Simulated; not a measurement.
Level of theory: DFT PBE, scalar-relativistic, plane waves, PAW. Cutoff 420 eV, Γ-centred meshes of about 0.25 Å⁻¹ or finer for metals and 0.3 Å⁻¹ for insulators (2π included), Gaussian smearing. No spin polarisation.

Relaxed forms of Ga2Sn2O3:

Cell 1.

```
Ga Sn O
1.0
    -4.49336    4.49336    4.49336
     4.49336   -4.49336    4.49336
     4.49336    4.49336   -4.49336
Ga Sn O
4 4 6
Direct
  0.50000 0.00000 0.44849
  0.44849 0.50000 0.00000
  0.00000 0.44849 0.50000
  0.05151 0.05151 0.05151
  0.00000 0.06309 0.50000
  0.06309 0.50000 0.00000
  0.43691 0.43691 0.43691
  0.50000 0.00000 0.06309
  0.12474 0.37474 0.75000
  0.25000 0.37526 0.12526
  0.12526 0.25000 0.37526
  0.37474 0.75000 0.12474
  0.37526 0.12526 0.25000
  0.75000 0.12474 0.37474
```

Cell 2.

```
Ga Sn O
1.0
     1.55403    0.89722   14.45325
    -1.55403    0.89722   14.45325
     0.00000   -1.79444   14.45325
Ga Sn O
2 2 3
Direct
  0.69898 0.69898 0.69898
  0.30102 0.30102 0.30102
  0.13440 0.13440 0.13440
  0.86560 0.86560 0.86560
  0.38232 0.38232 0.38232
  0.61768 0.61768 0.61768
  0.00000 0.00000 0.00000
```

Q: How do gap and energy differ between these forms?

A: Gaps on the mesh: 1.52 eV for cell 1, none for cell 2. Lowest in energy is cell 2; cell 1 lies 161 meV/atom higher. The widest gap doesn't belong to the lowest form. Counting O atoms around Ga and Sn (those within 1.25 times the shortest such distance or 1.15 times the sum of covalent radii, 1.27 where that leaves under three; a plus sign parts nearer from farther groups; the shortest distance is added where it exceeds 1.18 times the sum of covalent radii): cell 1 (I2_13, 25.9 Å³/atom) has Ga 3, Sn 3; cell 2 (R-3m, 17.3 Å³/atom) has Ga 3+3, Sn 3 from 4.1 Å.

Gaps are read on each cell's k mesh and can be smaller between its points; Kohn–Sham gaps at this level usually fall short of measured ones, and a small gap can close altogether. No dispersion correction is applied, so the spacing and binding between layers, chains or molecules are poorly described (R-3m), and this can change margins and order among such cells. Cells relaxed within their symmetry can be saddle points. Some candidate types were left out of the draw beforehand, so a known form may be missing.

Of two of the runs behind this (PBE cell relaxation; inputs of 7 to 14 atoms), the shorter took 4.2 min of wall time and the longer 7.7 min, on one thread of Arm Neoverse V2. Launch command: `dft run input.yaml --threads 1 --pin off --max-ram 2560MiB --backend cpu --events-out ev --progress --plain --runs-dir out`. The hosts were shared, and the program was a development build.
